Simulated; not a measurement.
Two states of TiO

```
Ti O
1.0
     4.52445    2.26223    2.26223
     2.26223    4.52445    2.26223
     2.26223    2.26223    4.52445
Ti O
2 2
Direct
  0.00000 0.00000 0.00000
  0.50000 0.50000 0.50000
  0.25000 0.25000 0.25000
  0.75000 0.75000 0.75000
```

Level: r2SCAN; 500 eV; 7×7×7 Γ-centred mesh; fermi-dirac occupations (width 0.0133 eV); the program, fixed geometry.

State A: Ti1 up, Ti2 up (collinear spin). State B: Ti1 down, Ti2 up (collinear spin).

Task: Which state is lower, and how do they differ?

Result: State B is lower by 102.5 meV an atom at zero smearing.

```tsv
state	free energy (meV/atom)	largest moment in a small sphere (μB)	net moment (μB/cell)	gap on mesh (eV)	pressure (GPa)	largest force (eV/Å)
A	102.4	0.76	2.15	metal	-25.1	0.00
B	0.0	1.15	0.00	metal	-21.9	0.00
```

Origin: a known structure type with other elements, at an estimated volume, so it need not be a known compound. Caveats: the k mesh is coarse if the cell is a metal; atoms or cell far from equilibrium.

Cost: of two timed runs behind this (inputs of 4 atoms), the shorter needed 27 s of wall time and the longer 1.7 min, on one thread (processor not recorded). The program was a development build.
